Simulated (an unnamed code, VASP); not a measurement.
## Te: VASP beside the unnamed code

INCAR

```
SYSTEM = Te
  PREC = Accurate
  ENCUT = 600
  EDIFF = 1E-6
  ISMEAR = -1
  SIGMA = 0.1
  LREAL = .FALSE.
  LASPH = .TRUE.
  NELM = 80
  ALGO = Normal
  ISIF = 3
  LWAVE = .FALSE.
  LCHARG = .FALSE.
  GGA = RP
  IBRION = 2
  NSW = 80
  EDIFFG = -0.01
```

KPOINTS

```
Automatic mesh
0
G
  11 11 3
  0 0 0
```

POSCAR

```
Te
1.0
    3.4420649897      0.0000000000      0.0000000000
   -1.7210324948      2.9809157225      0.0000000000
    0.0000000000      0.0000000000     11.2417842562
Te
4
Direct
    0.0000000000      0.0000000000      0.0000000000
    0.0000000000      0.0000000000      0.5000000000
    0.3333333333      0.6666666667      0.2500000000
    0.6666666667      0.3333333333      0.7500000000
```

Input for the unnamed code:

```yaml
crystal:
  lattice:
    - [3.4420649897, 0.0, 0.0]
    - [-1.7210324948, 2.9809157225, 0.0]
    - [0.0, 0.0, 11.2417842562]
  atoms:
    - { symbol: Te, position: [0.0, 0.0, 0.0] }
    - { symbol: Te, position: [0.0, 0.0, 0.5] }
    - { symbol: Te, position: [0.3333333333, 0.6666666667, 0.25] }
    - { symbol: Te, position: [0.6666666667, 0.3333333333, 0.75] }
hamiltonian:
  xc: rpbe
  pseudopotentials:
    kind: paw
    paw:
      Te: "pseudopotentials/Te.paw"
basis:
  ecutwfc: 420
  fft_grid_basis: typed
kpoints:
  mp_grid: { grid: [11, 11, 3], shift: [0, 0, 0] }
magnetization:
  spin_polarized: false
scf:
  occupations: { method: fermi_dirac, width: 0.1 }
relax:
  max_steps: 60
  f_tol: 0.01
  cell: {}
```

The cell was built by a generator and needn't be a form met in nature.

Alike in both runs: task relaxation of cell and atoms; functional RPBE; k mesh 11 × 11 × 3; occupations fermi-dirac, width 0.1 eV; no spin polarisation.

|  | VASP | unnamed code |
| --- | --- | --- |
| version | VASP 6.6.1 | unnamed code |
| potentials or method | VASP PAW PBE potentials, release 64 (Te) | plane waves (420 eV) with PAW, scalar-relativistic |
| plane-wave cutoff (eV) | 600 | 420 |
| valence electrons in the cell | 24 | 64 |

```tsv
	VASP	unnamed code	unnamed code less VASP
relaxed volume (Å³/atom)	33.44	33.53	+0.098
relaxed cell length with the largest relative difference (Å)	4.313	4.319	+0.0062
energy change over the relaxation (meV/atom)	-286	-287	-1.0
```

The two sets of potentials don't hold the same shells in valence.

Caveats: the volume moved by over 15 % (VASP); the PAW data sets were made with another functional, which shifts forces and pressure a little (VASP). Spin-orbit coupling is left out, which matters for the levels of Te.

Run times:

- unnamed code: 43 s of wall time on 2 threads of an Arm Neoverse V1, started by `dft run input.yaml --threads 2 --pin off --max-ram 5120MiB --backend cpu --events-out ev --progress --plain --runs-dir out`.

Each time is that of a single run on a shared host, so it is rough. The unnamed code's time covers its whole relaxation, of 14 steps. The unnamed code was a development build.
